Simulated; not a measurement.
Structure relaxation of Re3Te

All numbers below come from DFT PBE, scalar-relativistic, plane waves, PAW. Cutoff 420 eV, Γ-centred k mesh, Gaussian smearing, no spin polarisation in the final step.

The start puts Re3Te on the A15 structure type (Pm-3n, No. 223), with Te in place of Si, Re in place of Cr, at a guessed volume.

```
Re Te
1.0
     5.40000    0.00000    0.00000
     0.00000    5.40000    0.00000
     0.00000    0.00000    5.40000
Re Te
6 2
Direct
  0.00000 0.50000 0.25000
  0.00000 0.50000 0.75000
  0.25000 0.00000 0.50000
  0.75000 0.00000 0.50000
  0.50000 0.75000 0.00000
  0.50000 0.25000 0.00000
  0.00000 0.00000 0.00000
  0.50000 0.50000 0.50000
```

Cell and atoms relax at zero pressure; the relaxation can't lower the symmetry of the start. After a coarse first stage the cell is made exact in the group found at 0.06 Å.

Formation energies are uncorrected and refer to the elements' standard structures at the same level.

Question: What does it relax into?

Answer: It keeps Pm-3n (No. 223). The result has the A15 structure. Conventional cell: a = 5.108 Å. Re has 2 Re at 2.55 Å, 4 Te at 2.86 Å and 8 Re at 3.13 Å; around Te lie 12 Re at 2.86 Å.

```cif
data_structure
_symmetry_space_group_name_H-M 'Pm-3n'
_symmetry_Int_Tables_number 223
_cell_length_a 5.1076
_cell_length_b 5.1076
_cell_length_c 5.1076
_cell_angle_alpha 90.000
_cell_angle_beta 90.000
_cell_angle_gamma 90.000
_cell_volume 133.24
loop_
_atom_site_label
_atom_site_type_symbol
_atom_site_symmetry_multiplicity
_atom_site_Wyckoff_symbol
_atom_site_fract_x
_atom_site_fract_y
_atom_site_fract_z
_atom_site_occupancy
Re1 Re 6 c 0.00000 0.50000 0.25000 1
Te1 Te 2 a 0.00000 0.00000 0.00000 1
```

Question: What are its volume, energy, density and gap?

Answer: The volume per atom is 16.66 Å³ and the density is 17.10 g/cm³. The energy over the elements is 1.21 eV/atom. The gap on the 8×8×8 mesh is 0 eV (a metal).

The final run used a 8×8×8 mesh on its 8-atom cell and 0.10 eV smearing. The k mesh leaves about 4 meV/atom of noise in metals. Spin–orbit coupling is left out. Symmetry constrained the relaxation, so the result can be a saddle point.

Cost: 3 runs of about 1.9 core-minutes in all, on Intel Xeon Platinum 8375C (Ice Lake) (shared hosts).